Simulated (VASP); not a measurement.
# Rb: band structure

Rb, Im-3m (no. 229), 1 atom in the cell. RPBE; PAW potentials Rb_sv (PBE set).

What the run is for: bands; Route: KPOINTS_OPT.

## Input

INCAR:
```
  GGA = RP
  ISMEAR = 1
  SIGMA = 0.05
  LWAVE = F
  LCHARG = F
  NBANDS = 29
  PREC = Accurate
  LASPH = T
  LREAL = F
  ALGO = Normal
  EDIFF = 1E-7
  NELM = 120
  GGA_COMPAT = F
  ENCUT = 500
```

KPOINTS:
```
Automatic mesh
0
Gamma
  11 11 11
  0 0 0
```

KPOINTS_OPT:
```
path GHNGPH,PN
12
line-mode
reciprocal
 0.0000000000  0.0000000000  0.0000000000  G
 0.5000000000 -0.5000000000  0.5000000000  H

 0.5000000000 -0.5000000000  0.5000000000  H
 0.0000000000  0.0000000000  0.5000000000  N

 0.0000000000  0.0000000000  0.5000000000  N
 0.0000000000  0.0000000000  0.0000000000  G

 0.0000000000  0.0000000000  0.0000000000  G
 0.2500000000  0.2500000000  0.2500000000  P

 0.2500000000  0.2500000000  0.2500000000  P
 0.5000000000 -0.5000000000  0.5000000000  H

 0.2500000000  0.2500000000  0.2500000000  P
 0.0000000000  0.0000000000  0.5000000000  N
```

POSCAR:
```
Rb
1.0
   -2.8025000000      2.8025000000      2.8025000000
    2.8025000000     -2.8025000000      2.8025000000
    2.8025000000      2.8025000000     -2.8025000000
Rb
1
Direct
    0.0000000000      0.0000000000      0.0000000000
```

Commands:
```
cat potpaw_PBE.64/Rb_sv/POTCAR > POTCAR
mpirun -np 1 vasp_std > vasp.out
```

## Result

- Smallest gap over path and mesh (eV): 0.000
- Fermi level (eV): 0.231

VASP 6.6.1 took 72 s on 1 core (Intel Xeon 6975P-C (Granite Rapids)), a shared host.
